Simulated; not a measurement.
**Structure relaxation of Cs2H6Pt**

Computed with an electronic-structure code, DFT PBE, scalar-relativistic, plane waves, PAW.

Cs2H6Pt was placed on the sites of a reported K2ReF6 cell (P-3m1, No. 164), with Pt in place of Re, Cs in place of K, H in place of F, at a guessed volume.

Input of the last, converged step (default PAW datasets):

```yaml
crystal:
  lattice:
    - [6.0801755242, 0.0, 0.0]
    - [-3.0400877621, 5.2655864635, 0.0]
    - [0.0, 0.0, 5.5756777527]
  atoms:
    - { symbol: Cs, position: [0.3333333333, 0.6666666667, 0.2710091213] }
    - { symbol: Cs, position: [0.6666666667, 0.3333333333, 0.7289908787] }
    - { symbol: H, position: [0.1283456406, 0.8716543594, 0.828699691] }
    - { symbol: H, position: [0.1283456406, 0.2566912813, 0.828699691] }
    - { symbol: H, position: [0.7433087187, 0.8716543594, 0.828699691] }
    - { symbol: H, position: [0.8716543594, 0.1283456406, 0.171300309] }
    - { symbol: H, position: [0.2566912813, 0.1283456406, 0.171300309] }
    - { symbol: H, position: [0.8716543594, 0.7433087187, 0.171300309] }
    - { symbol: Pt, position: [0.0, 0.0, 0.0] }
basis:
  ecutwfc: 420
kpoints:
  mp_grid: { grid: [6, 6, 4] }
hamiltonian:
  xc: pbe
scf:
  occupations: { method: gaussian, width: 0.02 }
output:
  forces: true
  stress: true
  eigenvalues: true
  write_density: true
  write_potential: true
  elf: true
  volumetric_format: npy
relax:
  adjacent_minimum: "off"
  f_tol: 0.01
  max_steps: 80
  cell: { stress_tol: 0.05 }
```

Launched as:

```bash
dft run input.yaml --threads 1 --pin off --max-ram 2560MiB --backend cpu --events-out ev --progress --plain --runs-dir out
```

Time: 36 s on 1 thread of Arm Neoverse V2, on a shared host, peak memory 0.48 GiB.

End of the output:

```
SCF converged after 6 iterations
Free energy (F): -23963.005751 eV
Harris-Foulkes:  -23963.005751 eV  (|F-HF|=1.27e-10)
Internal energy: -23963.005751 eV  (E = F + TS)
E sigma→0 (E₀):  -23963.005751 eV
Fermi energy:    4.016067 eV
--- Per-component energies (eV) ---
  E_band       = -601.221644
  E_kinetic    = 1001.347752
  E_local      = -4437.950118  (includes V_loc(G=0)·N_el)
  E_nonlocal   = 262.918096
  E_hartree    = 1765.753935
  E_xc         = -666.096839
  E_vxc        = -627.598884  (∫ρ·V_xc dr)
  E_paw        = -19588.503029  (= ΣΔE_a)
  E_vpaw       = -331.439222  (= ΣTr[D̂ρ^β])
  E_aug_tail   = -0.007069  (compensation charges beyond the density's cutoff)
  E_ewald      = -2300.468479
  E_smearing   =  0.000000  (= −TS)
  E_closure    =  0.000000  (closes the sum)
  Σ components = -23963.005751   (vs F -23963.005751, Δ=0.00e0)
--- Forces (eV/Å), atoms counted from 1 ---
  atom   1  Cs     0.00000000     0.00000000    -0.00032097
  atom   2  Cs     0.00000000     0.00000000     0.00032097
  atom   3  H     -0.00046926     0.00027093     0.00044671
  atom   4  H      0.00000000    -0.00054186     0.00044671
  atom   5  H      0.00046926     0.00027093     0.00044671
  atom   6  H      0.00046926    -0.00027093    -0.00044671
  atom   7  H     -0.00046926    -0.00027093    -0.00044671
  atom   8  H      0.00000000     0.00054186    -0.00044671
  atom   9  Pt     0.00000000     0.00000000     0.00000000
  max |Σ_I F_I| component: 2.44e-18 eV/Å
--- Stress (GPa, compression-positive) ---
        0.007257       0.000000       0.000000
        0.000000       0.007257       0.000000
        0.000000       0.000000       0.019798
  P = ⅓ Tr σ = 0.0114 GPa (0.114 kbar)
--- Relaxed structure (5 steps of the walk, 5 accepted, 1 SCFs on fresh bases) ---
  F+E_penalty+E_count = -23963.00575088 eV   max|allowed force component| = 5.419e-4 eV/Å   (the final SCF, on the basis selected at the relaxed cell)
  cell:  # Å, volume = 184.1135 Å³
    - [6.075871, 0.0, 0.0]
    - [-3.037936, 5.261859, 0.000000]
    - [0.0, 0.000000, 5.758879]
  atoms:
    - { symbol: Cs, position: [0.333333, 0.666667, 0.262489] }
    - { symbol: Cs, position: [0.666667, 0.333333, 0.737511] }
    - { symbol: H, position: [0.128347, 0.871653, 0.834026] }
    - { symbol: H, position: [0.128347, 0.256694, 0.834026] }
    - { symbol: H, position: [0.743306, 0.871653, 0.834026] }
    - { symbol: H, position: [0.871653, 0.128347, 0.165974] }
    - { symbol: H, position: [0.256694, 0.128347, 0.165974] }
    - { symbol: H, position: [0.871653, 0.743306, 0.165974] }
    - { symbol: Pt, position: [0.000000, 0.000000, 0.000000] }
```

Total energies depend on the potentials used, so only differences within one code and one set of settings carry meaning.

The result has space group P-3m1 (No. 164). Around Cs lie 9 H at 3.11–3.28 Å; around H lie 1 Pt at 1.65 Å; Pt is coordinated by 6 H at 1.65 Å.

Against the elements it lies at -0.359 eV/atom. The zero of energy is the elements' standard structures at the same level (H₂ as a molecule); no fitted shifts are applied.

Spin–orbit coupling is left out.

Symmetry constrained the relaxation, so the result can be a saddle point.